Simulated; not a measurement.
**HgPbO₃ (I4/mcm)**

Computed with DFT PBE, scalar-relativistic, plane waves, PAW.

Plane waves to 420 eV, a k mesh through Γ of 10×10×10 on the computed 10-atom cell and Gaussian smearing (0.10 eV); no spin polarisation.

The structure is relaxed at this level of theory with its symmetry kept, and needn't be the ground state of this composition.

```cif
data_structure
_symmetry_space_group_name_H-M 'I4/mcm'
_symmetry_Int_Tables_number 140
_cell_length_a 5.7853
_cell_length_b 5.7853
_cell_length_c 8.8878
_cell_angle_alpha 90.000
_cell_angle_beta 90.000
_cell_angle_gamma 90.000
_cell_volume 297.47
loop_
_atom_site_label
_atom_site_type_symbol
_atom_site_symmetry_multiplicity
_atom_site_Wyckoff_symbol
_atom_site_fract_x
_atom_site_fract_y
_atom_site_fract_z
_atom_site_occupancy
Hg1 Hg 4 c 0.50000 0.50000 0.00000 1
Pb1 Pb 4 b 0.00000 0.50000 0.25000 1
O1 O 8 h 0.83368 0.33368 0.00000 1
O2 O 4 a 0.50000 0.50000 0.25000 1
```

(1) Formation energy from the elements' standard states (uncorrected)?

(2) Kohn–Sham band gap?

(3) Density of states at the Fermi level?

(4) Orbital (Löwdin) character within 0.5 eV of the Fermi level?

(5) Bader charge by site (e)?

Spin-orbit coupling is left out, which matters for the bands of heavy elements.

Answers

(1) -0.224 eV/atom.

(2) none (metal).

(3) 7.0 states/eV per cell.

(4) O 2p 78 %, Hg 5d 12 %, Pb 6s 7 %.

(5) Hg (2 in the cell) 1.30, Pb (2 in the cell) 1.40, O (4 in the cell) -0.87, O (2 in the cell) -0.96.

The cell was found from a structure generator's guess, not taken from experiment. Löwdin shares on free-atom orbitals overweight diffuse shells.

Wall-clock times with 10 atoms in the input, where recorded: PBE single point, 4 min; PBE cell relaxation, 4.3 min. They ran on one thread of Intel Xeon at 2.7 GHz. Launch command: `dft run input.yaml --threads 1 --pin off --max-ram 2560MiB --backend cpu --events-out ev --progress --plain --runs-dir out`. Each time covers all that its run computed. The hosts were shared, and the program was a development build.
